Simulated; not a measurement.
Two free-standing sheets computed with a PAW code: LaAs (honeycomb monolayer, relaxed with r2SCAN, a = 4.947 Å); ScBi (honeycomb monolayer, relaxed with r2SCAN, a = 4.867 Å). These are one-electron levels of isolated sheets against the vacuum level; interface dipoles and quasiparticle corrections are left out. The cells were built from prototypes, so some may not be known phases; no magnetic order is allowed.

```json
{"level": "PBE", "LaAs valence top (eV)": "-3.71", "LaAs conduction bottom (eV)": "-2.49", "ScBi valence top (eV)": "-4.87", "ScBi conduction bottom (eV)": "-3.36"}
{"level": "r2SCAN", "LaAs valence top (eV)": "-3.85", "LaAs conduction bottom (eV)": "-2.23", "ScBi valence top (eV)": "-5.10", "ScBi conduction bottom (eV)": "-3.28"}
{"level": "HSE06", "LaAs valence top (eV)": "-4.21", "LaAs conduction bottom (eV)": "-2.25", "ScBi valence top (eV)": "-5.29", "ScBi conduction bottom (eV)": "-3.13"}
{"level": "HSE06+SOC", "LaAs valence top (eV)": "-4.15", "LaAs conduction bottom (eV)": "-2.25", "ScBi valence top (eV)": "-4.96", "ScBi conduction bottom (eV)": "-3.16"}
{"level": "PBE0", "LaAs valence top (eV)": "-4.57", "LaAs conduction bottom (eV)": "-1.91", "ScBi valence top (eV)": "-5.65", "ScBi conduction bottom (eV)": "-2.80"}
```

Question: Work out the band offsets of the pair with HSE06+SOC.

Answer: Valence offset: -4.15 − (-4.96) = 0.81 eV, with LaAs on top. Conduction offset: |-2.25 − (-3.16)| = 0.91 eV, with ScBi lower.

Question: Which type of alignment is that, and where do carriers collect?

Answer: Type II: holes collect in LaAs and electrons in ScBi, across an interlayer gap of -3.16 − (-4.15) = 0.99 eV. All levels in the table give this type.

Question: What is the lattice mismatch?

Answer: (4.867 − 4.947)/4.947 = -1.6 %, so a stack forms a moiré pattern or strains both layers.

Question: Do the edges of LaAs straddle the water redox levels at pH 0, −4.44 and −5.67 eV?

Answer: The conduction bottom, -2.25 eV, lies 2.19 eV above H⁺/H₂, and the valence top, -4.15 eV, 1.52 eV above O₂/H₂O: no.

Only the levels marked +SOC include spin-orbit coupling.

Cost: 7 of the runs behind this (inputs of 2 atoms) took 6.5 to 64 s of wall time each (median 33 s), on 2 threads of AMD EPYC 7R13 (Zen 3), plus one NVIDIA H100 GPU for 5 of the runs. Of these: PBE band structure, 6.5 s on 2 threads; r2SCAN single point, 9.9 s on 2 threads; r2SCAN relaxation, 10 s on one NVIDIA H100 GPU, with 2 threads; PBE relaxation, 33 s on one NVIDIA H100 GPU, with 2 threads; HSE06 single point, 48 s on one NVIDIA H100 GPU, with 2 threads; PBE0 single point, 64 s on one NVIDIA H100 GPU, with 2 threads. Each time covers all that its run computed. The hosts were shared, so the times are rough. The program was a development build.
